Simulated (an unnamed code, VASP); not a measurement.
# One calculation of Li2Se, two programs

The input INCAR:

```
SYSTEM = Li2Se
PREC     = Accurate       ! precision mode
ENCUT    = 520            ! plane-wave cutoff, eV
EDIFF    = 1E-6           ! SCF threshold, eV
ISMEAR   = -1             ! smearing method
SIGMA    = 0.02           ! smearing width, eV
LREAL    = .FALSE.        ! projectors in reciprocal space
LASPH    = .TRUE.         ! aspherical terms in the spheres
NELM     = 100            ! most SCF steps
ALGO     = Normal         ! electronic algorithm
ISIF     = 2              ! what is computed and relaxed
LWAVE    = .FALSE.        ! write WAVECAR
LCHARG   = .FALSE.        ! write CHGCAR
GGA      = PE             ! functional
NBANDS   = 13             ! bands
```

KPOINTS

```
regular mesh
0
G
  8 8 8
  0 0 0
```

File POSCAR:

```
Li2Se
1.0
    0.0000000000      2.9935210574      2.9935210574
    2.9186830309      0.0000000000      2.9935210574
    2.9186830309      2.9935210574      0.0000000000
Se Li
1 2
Direct
    0.0000000000      0.0000000000      0.0000000000
    0.2500000000      0.2500000000      0.2500000000
    0.7500000000      0.7500000000      0.7500000000
```

Input for the unnamed code:

```yaml
crystal:
  lattice:
    - [0.0, 2.9935210574, 2.9935210574]
    - [2.9186830309, 0.0, 2.9935210574]
    - [2.9186830309, 2.9935210574, 0.0]
  atoms:
    - { symbol: Se, position: [0.0, 0.0, 0.0] }
    - { symbol: Li, position: [0.25, 0.25, 0.25] }
    - { symbol: Li, position: [0.75, 0.75, 0.75] }
kpoints:
  mp_grid: { grid: [8, 8, 8] }
  band_path:
    path:
      - [0.0, 0.0, 0.0]
      - [0.5, 0.0, 0.5]
      - [0.625, 0.25, 0.625]
      - [0.375, 0.375, 0.75]
      - [0.5, 0.5, 0.5]
      - [0.5, 0.25, 0.75]
      - [0.0, 0.5, 0.5]
    npoints: 1
hamiltonian:
  xc: pbe
scf:
  occupations: { method: fermi_dirac, width: 0.02 }
  n_extra_bands: 4
output:
  forces: true
  stress: true
  eigenvalues: true
```

Change from the starting cell: uniaxial_x strain -2.5%.

Alike in both runs: task single point; functional PBE; k mesh 8 × 8 × 8; occupations fermi-dirac, width 0.02 eV; no spin polarisation.

|  | VASP | unnamed code |
| --- | --- | --- |
| version | VASP 6.6.1 | unnamed code |
| potentials or method | VASP PAW PBE potentials, release 64 (Se, Li_sv) | plane waves, PAW |
| plane-wave cutoff (eV) | 520 | 420 |
| valence electrons in the cell | 12 | 22 |

```csv
,VASP,unnamed code,unnamed code less VASP
gap on the k mesh at the Fermi level (eV),2.83,2.83,+0.008
```

The two sets of potentials don't hold the same shells in valence.

 A k mesh can miss the band edges.

Run times:

|  | unnamed code | VASP |
| --- | --- | --- |
| wall time | 1.8 s | not given |
| run on | 2 threads | 1 core |
| processor | Arm Neoverse V1 | Intel Xeon Platinum 8488C (Sapphire Rapids) |
| launch command | `dft run input.yaml --threads 2 --pin off --max-ram 2211MiB --backend cpu --events-out ev --progress --plain --runs-dir out` | `mpirun -np 1 vasp_std > vasp.out` |

Each run was timed once on a shared host, so it is rough. A run may also have computed things that aren't shown. The unnamed code was a development build.
